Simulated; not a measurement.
## Structure search for AlGa₃Sb₄

All numbers below come from an electronic-structure code, DFT PBE, scalar-relativistic, plane waves, PAW. Settings: cutoff 420 eV, Γ-centred meshes spaced at most about 0.3 Å⁻¹, and about 0.25 Å⁻¹ or finer for metals (2π included), Gaussian smearing. No spin polarisation.

Formation energies are uncorrected and refer to the elements' standard structures at the same level.

These are static total energies at zero pressure. The comparison covers the computed candidates alone. The k mesh leaves some 4 meV/atom of noise in the energy of each metallic cell. Spin–orbit coupling, which can matter for Sb, is left out. The zero gap of P-4m2, P3m1 may come from the functional, which often closes small gaps.

Invented guesses were relaxed alike, and ends that match in structure were merged. ΔE counts from the first row. Coordination counts Sb atoms around Al and Ga (those within 1.25 times the shortest such distance or 1.15 times the sum of covalent radii). The ends were matched against large subsets of the Crystallography Open Database and the Materials Project, so a missing match doesn't prove that a structure is unreported.

```csv
#,reached from,type and space group,atoms,Å³/atom,coordination,ΔE (meV/atom),gap on mesh (eV),in databases
1,Al and Ga ordered on zinc blende sites,P-4m2 (No. 115),8,30.0,"Al 4, Ga 4",0,0.00,no match
2,Al and Ga ordered on zinc blende sites,P-43m (No. 215),8,30.0,"Al 4, Ga 4",0,0.05,no match
3,Al and Ga ordered on wurtzite sites,P3m1 (No. 156),8,30.0,"Al 4, Ga 4",10,0.00,no match
```

The first two are tied within the noise. The first: Space group P-4m2 (No. 115), tetragonal, a = 4.398 Å, c = 12.421 Å. Al is surrounded by 4 Sb at 2.69 Å; around Ga on a site of symmetry -4m2 lie 4 Sb at 2.69 Å; Ga on a site of symmetry 2mm has 4 Sb at 2.69 Å; around Sb on its first site lie 4 Ga at 2.69 Å; around Sb on its second site lie 2 Al at 2.69 Å and 2 Ga at 2.69 Å. Its energy over the elements is −0.17 eV/atom. A negative formation energy is needed for stability but isn't enough: competing phases decide. An observed structure of this formula, if there is one, may be missing.

```cif
data_structure
_symmetry_space_group_name_H-M 'P-4m2'
_symmetry_Int_Tables_number 115
_cell_length_a 4.3983
_cell_length_b 4.3983
_cell_length_c 12.4214
_cell_angle_alpha 90.000
_cell_angle_beta 90.000
_cell_angle_gamma 90.000
_cell_volume 240.29
loop_
_atom_site_label
_atom_site_type_symbol
_atom_site_symmetry_multiplicity
_atom_site_Wyckoff_symbol
_atom_site_fract_x
_atom_site_fract_y
_atom_site_fract_z
_atom_site_occupancy
Al1 Al 1 d 0.00000 0.00000 0.50000 1
Ga1 Ga 1 a 0.00000 0.00000 0.00000 1
Ga2 Ga 2 f 0.50000 0.50000 0.24956 1
Sb1 Sb 2 g 0.50000 0.00000 0.12481 1
Sb2 Sb 2 g 0.00000 0.50000 0.37479 1
```

The second: Space group P-43m (No. 215), cubic, a = 6.216 Å. Al has 4 Sb at 2.69 Å; Ga is surrounded by 4 Sb at 2.69 Å; Sb has 3 Ga at 2.69 Å and 1 Al at 2.69 Å. Counting Sb atoms around Al and Ga, the first and the second both have Al 4, Ga 4. Cells relaxed within their symmetry can be saddle points.
